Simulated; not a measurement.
Polymorphs of Ti₂Te₂S

Method: DFT PBE, scalar-relativistic, plane waves, PAW. Settings: cutoff 420 eV, Γ-centred meshes spaced at most about 0.3 Å⁻¹, and about 0.25 Å⁻¹ or finer for metals (2π included), Gaussian smearing. Spin is collinear in cells that carry moments; the others ran without spin or lost their moments.

The zero of energy is the elements' standard structures at the same level; no fitted shifts are applied.

Temperature and zero-point effects are left out. Only the structures computed here compete, so a lower one can exist. The k mesh leaves some 4 meV/atom of noise in the energy of each metallic cell. No dispersion correction is applied, so the spacing and binding between layers, chains or molecules are poorly described (P-3m1, R-3m at 23.7 Å³/atom, R-3m at 23.8 Å³/atom), and this can change margins and order among such cells. Spin–orbit coupling, which can matter for Te, is left out. The reference forms of S and Te are held partly by dispersion forces, which this level lacks. The magnetic state reached may not be the lowest.

Invented guesses were relaxed alike, and ends that match in structure, energy and magnetic state were merged. ΔE counts from the first row. Coordination counts S or Te atoms around Ti (for each partner element, those within 1.25 times its shortest distance or 1.15 times the sum of covalent radii, where it is the nearest in units of that sum or under 1.3). The ends were matched against large subsets of the Crystallography Open Database and the Materials Project, so a missing match doesn't prove that a structure is unreported.

```
#                         reached from  type and space group  atoms  Å³/atom  coordination  ΔE (meV/atom)  gap on mesh (eV)           moments  in databases
1  a cell proposed by chemical analogy       P-3m1 (No. 164)      5     23.1          Ti 6              0              0.00              none      no match
2  a cell proposed by chemical analogy        R-3m (No. 166)      5     23.7          Ti 6              1              0.00              none      no match
3  a cell proposed by chemical analogy        R-3m (No. 166)      5     23.8          Ti 6             92              0.00              none      no match
4  a cell proposed by chemical analogy         Immm (No. 71)      5     23.6          Ti 6            125              0.00  parallel, 0.4 μB      no match
```

The first two are tied within the noise. The first: Space group P-3m1 (No. 164), trigonal, a = 3.618 Å, c = 10.205 Å. Ti has 3 S at 2.44 Å and 3 Te at 2.80 Å; around Te lie 3 Ti at 2.80 Å; S is surrounded by 6 Ti at 2.44 Å. Its energy over the elements is −1.01 eV/atom. A negative formation energy is needed for stability but isn't enough: competing phases decide. An observed structure of this formula, if there is one, may be missing.

Space group P-3m1 (No. 164). a = 3.618 Å, b = 3.618 Å, c = 10.205 Å, α = 90.00°, β = 90.00°, γ = 120.00°
```json
{"atom": "Ti", "site": "2d", "symmetry": "3m.", "x": "0.6667", "y": "0.3333", "z": "0.8756"}
{"atom": "Te", "site": "2d", "symmetry": "3m.", "x": "0.3333", "y": "0.6667", "z": "0.6924"}
{"atom": "S", "site": "1a", "symmetry": "-3m.", "x": "0.0000", "y": "0.0000", "z": "0.0000"}
```

The second: Space group R-3m (No. 166), trigonal, a = 3.618 Å, c = 31.338 Å. Ti has 3 S at 2.44 Å and 3 Te at 2.80 Å; Te has 3 Ti at 2.80 Å; S has 6 Ti at 2.44 Å. Counting S or Te atoms around Ti, the first and the second both have Ti 6. Cells relaxed within their symmetry can be saddle points. Some structure types and database cells were kept out of the candidates from the start, so a known form may be missing.
